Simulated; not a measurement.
**ZrGe: zone-centre modes**

The calculation used an electronic-structure code, DFT PBE, scalar-relativistic, plane waves, PAW. Plane waves to 420 eV; Γ-centred k mesh 20×20×20; Fermi-Dirac smearing of 0.15 eV. No spin polarisation. Phonons by linear response, acoustic sum rule imposed.

Equilibrium structure at this level:
```
Zr Ge
1.0
     0.00000    2.73978    2.73978
     2.73978    0.00000    2.73978
     2.73978    2.73978    0.00000
Zr Ge
1 1
Direct
  0.50000 0.50000 0.50000
  0.00000 0.00000 0.00000
```

It was reached by relaxing an invented guess, and it needn't be the stable form of this composition. In a metal, frequencies depend on the k mesh and the smearing, soft modes most.

Optical modes at Γ:
| frequency (cm⁻¹) | degeneracy |
| --- | --- |
| 241 | 3 |

All 3 optical modes at Γ are real: no displacement of atoms at fixed cell lowers the energy to second order. Strains and modes at other wave vectors aren't tested by this run.

The PBE phonon run behind this took 2.2 min of wall time on one thread of Arm Neoverse V2, with a peak memory of 1.6 GiB. The host was shared with other jobs. The program was a development build.
